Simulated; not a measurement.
GaF:

```
Ga F
1.0
     0.00000    2.57696    2.57696
     2.57696    0.00000    2.57696
     2.57696    2.57696    0.00000
Ga F
1 1
Direct
  0.25000 0.25000 0.25000
  0.00000 0.00000 0.00000
```

The cell was built by a generator and needn't be a form met in nature.

Base run:

* Program: an electronic-structure code
* Functional: PBEsol
* Potentials or basis: built-in PAW
* Cutoff: 420 eV
* Density cutoff: 1680 eV
* k mesh: 9 × 9 × 9
* Occupations: fermi-dirac, width 0.05 eV
* Spin: no spin polarisation

Its results: band gap on the k mesh 0.92 eV, direct; pressure 10.9 GPa.

Problem. After a change of settings the same cell gave: band gap on the k mesh 1.01 eV, direct; pressure 14.5 GPa. Which change was it?
A. functional from PBEsol to r2SCAN; cutoff from 420 eV to 500 eV; density cutoff from 1680 eV to 2000 eV
B. functional from PBEsol to PBE
C. functional from PBEsol to LDA

Solution. B.

PBE binds less tightly than PBEsol, so the same cell stands under more pressure.

Caveats: the k mesh misses the band edges, so the gap on the mesh is wider than the one along the path; the PAW data sets come from PBE, with cores solved anew for the run's functional, which leaves a small shift of forces and pressure (some runs).

Not every run made on this cell is shown here.

Timing: 12 of the runs behind this (inputs of 2 atoms) needed 2.1 s to 2.4 min of wall time each (median 27 s), on 2 threads of various AMD EPYC, Arm Neoverse and Intel Xeon processors, plus one NVIDIA H100 GPU for 5 of the runs. The hosts were shared, and the program was a development build.
